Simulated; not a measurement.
Relaxed sheet of Y2NF2 (a trial structure of the M2XT2 fcc type):

```
CELL_PARAMETERS angstrom
3.44173 0.00000 0.00000
-1.72087 2.98063 0.00000
0.00000 0.00000 34.00000
ATOMIC_POSITIONS crystal
Y 0.33333 0.66667 0.53913
Y 0.66667 0.33333 0.46087
N 0.00000 0.00000 0.50000
F 0.66667 0.33333 0.57606
F 0.33333 0.66667 0.42394
```

Theory: DFT PBE+D3(BJ), scalar-relativistic, plane waves, PAW. Settings: cutoff 420 eV, Γ-centred mesh 12×12×1 on the computed 5-atom cell, Gaussian smearing of 0.10 eV; no spin polarisation. The sheet is isolated along c (Coulomb cut-off).

Atoms relax at each strain; stress is positive in compression. Unstrained: gap none (metal or semimetal), thickness 5.172 Å.

**Question.** Which strain in the plane gives ΔE (meV/cell) = 175.7, σxx (N/m) = -6.33, σyy (N/m) = -6.33?

**Answer.** Biaxial strain of +4 %. Stress that grows in proportion gives ΔE = ½σεA, with A = 10.26 Å² unstrained and both stresses added, so ε is about +4.3 %; negative stress means stretching. The gap is then none (metal or semimetal).

Spin polarisation was left out, and a magnetic state may lie lower.

Wall time of the runs with 5 atoms in the input, where recorded: PBE+D3(BJ) relaxation (5 runs), 84 s to 2 min each; PBE+D3(BJ) cell relaxation, 1.9 min. They ran on one thread (processor not recorded). The times give a sense of scale, and aren't a controlled comparison. The program was a development build.
